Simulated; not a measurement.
Calculated ⁹¹Zr nuclear quadrupole resonance for ZrSnF6 under strain

Cell: a diffraction structure from the COD, relaxed with PBE at fixed cell and then changed (z compressed by 4 %, ions relaxed).

```xyz
16
Lattice="6.6119 0.0000 0.0000 0.0000 5.2503 0.0000 -3.7410 0.0000 6.1214" Properties=species:S:1:pos:R:3 pbc="T T T"
Zr   -2.8058    2.7168    4.5910
Zr   -0.9353    2.5335    1.5303
Sn    2.3707    5.1537    1.5303
Sn    0.5002    0.0966    4.5910
F    -1.8831    4.2475    5.6057
F     2.8835    4.2475    3.5763
F     4.7540    1.0028    0.5157
F    -0.0126    1.0028    2.5450
F     0.6226    1.6161    0.2087
F     4.1188    1.6161    2.8520
F     2.2483    3.6342    5.9127
F    -1.2479    3.6342    3.2694
F    -1.0199    1.7089    5.0058
F     2.0203    1.7089    4.1762
F     3.8908    3.5414    1.1155
F     0.8506    3.5414    1.9452
```

Atoms are numbered from 1 in the order listed; like atoms form one site, named after its first atom.

The numbers come from a DFT calculation (PBE, plane waves and PAW, scalar-relativistic, 420 eV cutoff, Γ-centred 4×4×4 k-points, Fermi–Dirac smearing 0.02 eV).

⁹¹Zr: I = 5/2, Q = -176.0 mb (year-2017 value). Static lattice, zero field.

(1) The simulated lines lie at 2.18, 3.89 MHz. What are |C_Q|, η and |V_zz| at Zr?

## Answers

(1) For I = 5/2 and η = 0 the lines are 3|C_Q|/20 and twice that; η pulls their ratio below 2. Here |C_Q| = 13.2 MHz, η = 0.31 and |V_zz| = 3.10 × 10²¹ V/m². The calculation gives V_zz negative; the lines don't show the sign. The site has 8 F at 2.06–2.24 Å.

Without spin–orbit coupling (the program notes it for Zr) the gradients can shift by some per cent, and by up to a factor of two, as the program warns. At this changed cell the PBE pressure is 6 GPa.

The relaxation (6 steps) took 71 s of wall time (70 s of CPU time) and 0.81 GiB at its peak, on 1 thread of AMD EPYC 9R45 96-Core Processor (Zen 5) (x86_64; 44 cores open to the job, memory cap 3.0 GiB, no GPU), a shared host with a load of 0.6 a core.
